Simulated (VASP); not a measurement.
TbSe:

```
Tb Se
1.0
     0.00000    2.87050    2.87050
     2.87050    0.00000    2.87050
     2.87050    2.87050    0.00000
Tb Se
1 1
Direct
  0.50000 0.50000 0.50000
  0.00000 0.00000 0.00000
```

The cell comes from a database or a generator and needn't be the stable form of this composition.

Base run:

```yaml
Program: VASP 6.6.1
Functional: r2SCAN
Potentials_or_basis: VASP PAW PBE potentials, release 64 (Tb, Se)
Cutoff: 520 eV
k_mesh: 6 × 6 × 6
Occupations: gaussian, width 0.05 eV
Spin: collinear spin, typed start
Starting_moments: "[6.0, 0.0] μB"
Hubbard_terms: Tb f U = 4.0 eV
```

Its results: band gap on the k mesh none (metal or under the smearing width); pressure 2.0 GPa; net moment 6.08 μB per cell; site moments Tb +5.89; Se -0.04 μB.

**Question.** The run is repeated on the same cell with these changes: spin from collinear spin, typed start to collinear spin, twin_end start; moments at the start from [6.0, 0.0] to [6.67, -0.04]. What comes out?

**Answer.** Band gap on the k mesh none (metal or under the smearing width); pressure 1.1 GPa; net moment 5.94 μB per cell; site moments Tb +5.81; Se -0.02 μB.

Caveats: the magnetic or orbital state may not be the lowest; the PAW data sets were made with another functional, which shifts forces and pressure a little; spin-orbit coupling is left out, which moves the levels of the heavy elements.

Time and hardware: of two timed runs behind this (r2SCAN+U single point; inputs of 2 atoms), the shorter took 99 s of wall time and the longer 2.1 min, on one MPI rank of Intel Xeon 6975P-C (Granite Rapids). Launch command: `mpirun -np 1 vasp_std > vasp.out`. The hosts were shared with other jobs, which can slow a run.
